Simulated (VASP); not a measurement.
# Al₂Au: band structure

Al₂Au, Fm-3m (no. 225), 3 atoms in the cell. PBEsol, spin-orbit coupling; PAW potentials Au, Al (PBE set).

What the run is for: bands; Route: KPOINTS_OPT.

## Input

INCAR:
```
ALGO = Normal ; EDIFF = 1E-7
ENCUT = 480 ; GGA = PS
GGA_COMPAT = False ; ISMEAR = -1
KPAR = 2 ; LASPH = True
LCHARG = False ; LMAXMIX = 4
LORBIT = 11 ; LREAL = False
LSORBIT = True ; LWAVE = False
MAGMOM = 0 0 0 0 0 0 0 0 0 ; NBANDS = 69
NELM = 200 ; PREC = Accurate
SIGMA = 0.02
```

KPOINTS:
```
Automatic mesh
0
Gamma
  13 13 13
  0 0 0
```

KPOINTS_OPT:
```
path GXWKGLUWLK,UX
12
line-mode
reciprocal
 0.0000000000  0.0000000000  0.0000000000  G
 0.5000000000  0.0000000000  0.5000000000  X

 0.5000000000  0.0000000000  0.5000000000  X
 0.5000000000  0.2500000000  0.7500000000  W

 0.5000000000  0.2500000000  0.7500000000  W
 0.3750000000  0.3750000000  0.7500000000  K

 0.3750000000  0.3750000000  0.7500000000  K
 0.0000000000  0.0000000000  0.0000000000  G

 0.0000000000  0.0000000000  0.0000000000  G
 0.5000000000  0.5000000000  0.5000000000  L

 0.5000000000  0.5000000000  0.5000000000  L
 0.6250000000  0.2500000000  0.6250000000  U

 0.6250000000  0.2500000000  0.6250000000  U
 0.5000000000  0.2500000000  0.7500000000  W

 0.5000000000  0.2500000000  0.7500000000  W
 0.5000000000  0.5000000000  0.5000000000  L

 0.5000000000  0.5000000000  0.5000000000  L
 0.3750000000  0.3750000000  0.7500000000  K

 0.6250000000  0.2500000000  0.6250000000  U
 0.5000000000  0.0000000000  0.5000000000  X
```

POSCAR:
```
Al2Au
1.0
    0.0000000000      3.0000000000      3.0000000000
    3.0000000000      0.0000000000      3.0000000000
    3.0000000000      3.0000000000      0.0000000000
Au Al
1 2
Direct
    0.0000000000      0.0000000000      0.0000000000
    0.7500000000      0.7500000000      0.7500000000
    0.2500000000      0.2500000000      0.2500000000
```

Commands:
```
cat potpaw_PBE.64/Au/POTCAR potpaw_PBE.64/Al/POTCAR > POTCAR
mpirun -np 2 vasp_ncl > vasp.out
```

## Result

- Smallest gap over path and mesh (eV): 0.000
- Fermi level (eV): 7.674

VASP 6.6.1 took 615 s on 2 cores (AMD EPYC 7R43 (Zen 3)), a shared host.
